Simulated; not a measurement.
Start of a relaxation of Zn3CuS4:

```xyz
8
Lattice="4.9649 0.0000 0.0000 0.0000 4.9649 0.0000 0.0000 0.0000 4.9649" Properties=species:S:1:pos:R:3 pbc="T T T"
Zn    2.4825    2.4825    0.0000
Zn    2.4825    0.0000    2.4825
Zn    0.0000    2.4825    2.4825
Cu    0.0000    0.0000    0.0000
S     3.7521    3.7521    1.2129
S     3.7521    1.2129    3.7521
S     1.2129    3.7521    3.7521
S     1.2129    1.2129    1.2129
```

The calculation used DFT PBE, scalar-relativistic, plane waves, PAW. Cutoff 420 eV, Gaussian smearing, Γ-centred meshes. Cell and atoms relax first on a coarse mesh, the cell is then made exact in the group found at 0.06 to 0.08 Å, and last on a converged mesh; the steps can't lower the symmetry of their start. Collinear spin, starting moments Cu 1.0 μB; the moments died out early, so the last step has no spin.

A guess keeps its type if space group and coordination stay and the shape of the cell changes little (axis ratios within about 15 %, angles within 6°); the volume may change.

Problem. Will the relaxed cell still be of the starting type?

Solution. It keeps its type. The symmetry stays P-43m (No. 215). The volume per atom grows by 27.8 %, from 15.3 to 19.6 Å³. The shortest distance goes from 2.10 Å (Cu–S) to 2.30 Å (Cu–S). Counting neighbours within 15 % of an atom's shortest distance, the start has Cu 4, S 4, Zn 4 and the end Cu 4, S 4, Zn 4.

The last run used a 6×6×6 mesh for its 8-atom cell and Gaussian smearing of 0.10 eV. An odd number of electrons in the primitive cell allows no gap without spin; a larger cell or a magnetic state could open one. No Hubbard U is applied to the 3d shell of Cu. A later test with randomly moved atoms came back to the same energy, though modes that don't fit the test's cell weren't probed.

Run times: of two of the runs behind this (PBE cell relaxation; inputs of 8 atoms), the shorter needed 33 s of wall time and the longer 46 s, on one thread of Intel Xeon Platinum 8375C (Ice Lake). Launch command: `dft run input.yaml --threads 1 --pin off --max-ram 2560MiB --backend cpu --events-out ev --progress --plain --runs-dir out`. The hosts were shared, and the program was a development build.
